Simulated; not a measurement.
**Ca started on a Hf site next to Ca started on a Hf site in monoclinic HfO2, 96 atoms, charge 0 (first site at 0.639, 0.521, 0.604 in fractions of the cell)**

All numbers come from an electronic-structure code (PAW, plane waves, no spin–orbit coupling) at the single k point (¼, ¼, ¼) without its symmetry partners. The atoms were relaxed with PBEsol in a fixed cell; other functionals are single points on those atoms unless said otherwise. The valence top and gap of the host come from its small cell on a dense mesh, with the band extrema sought between the mesh points, lined up by the mean potential, PBEsol gap 3.97 eV, r²SCAN gap 4.58 eV.

Relaxed structure:

```
Hf Ca O
1.0
    10.19203    0.00000   -0.02812
     0.00000   10.35305    0.00000
    -1.73065    0.00000   10.39827
Hf Ca O
30 2 64
Direct
  0.13917 0.02166 0.10484
  0.13773 0.01999 0.60344
  0.14090 0.51942 0.10500
  0.14358 0.51943 0.60356
  0.63875 0.02146 0.10202
  0.63972 0.02161 0.60495
  0.63958 0.52022 0.10533
  0.36277 0.27100 0.14847
  0.35442 0.26500 0.64877
  0.35733 0.76980 0.14611
  0.35754 0.77338 0.64645
  0.86129 0.27150 0.14633
  0.86242 0.27116 0.64634
  0.86017 0.76977 0.14361
  0.85830 0.76751 0.64668
  0.36051 0.47939 0.89477
  0.36048 0.97790 0.39511
  0.36128 0.97810 0.89825
  0.85630 0.48000 0.39655
  0.85921 0.48007 0.89520
  0.86226 0.97956 0.39669
  0.86096 0.97787 0.89540
  0.14180 0.23203 0.35348
  0.13993 0.22976 0.85664
  0.13772 0.72829 0.35380
  0.13871 0.72799 0.85391
  0.64210 0.22618 0.35374
  0.64290 0.22964 0.85404
  0.64546 0.73451 0.35126
  0.63743 0.72866 0.85184
  0.63731 0.51259 0.60618
  0.36303 0.48696 0.39424
  0.03302 0.16481 0.17192
  0.03598 0.16641 0.67261
  0.02915 0.66366 0.17017
  0.03367 0.66516 0.67177
  0.53902 0.16960 0.16504
  0.53725 0.17474 0.66555
  0.53499 0.67219 0.16607
  0.53425 0.68451 0.66713
  0.46400 0.42051 0.08195
  0.43255 0.43516 0.61269
  0.46378 0.92095 0.08338
  0.46261 0.92262 0.58272
  0.96492 0.41621 0.07788
  0.96664 0.41847 0.58020
  0.96644 0.91577 0.07799
  0.96620 0.91445 0.57840
  0.46577 0.31536 0.33278
  0.46523 0.32744 0.83388
  0.46272 0.82456 0.33462
  0.46104 0.82999 0.83509
  0.96639 0.33435 0.32840
  0.97099 0.33588 0.83001
  0.96417 0.83312 0.32760
  0.96701 0.83470 0.82825
  0.03384 0.08507 0.42179
  0.03364 0.08374 0.92220
  0.03335 0.58102 0.41995
  0.03515 0.58329 0.92231
  0.53762 0.07655 0.41754
  0.53619 0.07875 0.91682
  0.56823 0.56425 0.38828
  0.53615 0.57902 0.91788
  0.21713 0.37273 0.23350
  0.22138 0.37775 0.74549
  0.22284 0.88132 0.24052
  0.22117 0.88007 0.74136
  0.72440 0.37830 0.23972
  0.73321 0.36966 0.74994
  0.72424 0.88014 0.23851
  0.72315 0.87980 0.74030
  0.27606 0.12906 0.01137
  0.27713 0.12607 0.50873
  0.27767 0.62830 0.00729
  0.26709 0.63918 0.51222
  0.77724 0.12951 0.00865
  0.77834 0.12435 0.51177
  0.77417 0.62811 0.00953
  0.78301 0.63526 0.50237
  0.27694 0.11968 0.25987
  0.27588 0.11944 0.76164
  0.26696 0.62973 0.25026
  0.27562 0.62128 0.76042
  0.77881 0.11953 0.25886
  0.77727 0.11815 0.75967
  0.77873 0.62179 0.25468
  0.78285 0.62680 0.76670
  0.21711 0.36415 0.49782
  0.22595 0.37147 0.99063
  0.22183 0.87509 0.48847
  0.22281 0.86997 0.99152
  0.73297 0.36019 0.48803
  0.72245 0.37120 0.99284
  0.72300 0.87329 0.49145
  0.72397 0.87051 0.98882
```

Chemical potentials μ are those of reference phases of the elements at zero temperature by the same functional (the usual solids, diamond for C, grey Sn, and the molecules H2, N2, O2, F2, Cl2, Br2 and S8).

```tsv
functional	E(defect) − E(host) − Σ nμ + q·E_VBM (eV)	monopole (eV)	alignment (eV)	formation energy at E_F = VBM (eV)	moment (μB)	wall time, shared host
PBEsol	13.62	0.00	0.00	13.62	2.0 (absolute 4.0)	22 s on NVIDIA GB200 (relaxation)
r²SCAN	14.79	0.00	0.00	14.79	2.0 (absolute 4.6)	9.5 s on NVIDIA GB200
```

r²SCAN one-electron levels near the gap (the ten most localised at most), from the host's valence top:

| level (eV) | spin | filling | atoms sharing it | element of the atom with most weight |
| --- | --- | --- | --- | --- |
| -0.29 | up | 1.00 | 19.2 | O |
| -0.25 | down | 1.00 | 31.8 | spread |
| -0.20 | up | 1.00 | 23.2 | O |
| -0.17 | down | 1.00 | 25.1 | O |
| -0.04 | down | 0.67 | 13.5 | O |
| -0.03 | down | 0.33 | 9.4 | O |
| 0.07 | up | 0.00 | 18.9 | O |
| 0.51 | down | 0.00 | 5.7 | O |
| 0.68 | down | 0.00 | 5.5 | O |

PBEsol tends to spread a hole over several anions where a hybrid would trap it on one, and single points on PBEsol atoms lack that distortion.

All elements are taken at their own reference at once; growth conditions shift these energies, within the limits that competing phases set.

One k point and a cell of this size can leave errors of several tenths of an eV in such numbers.
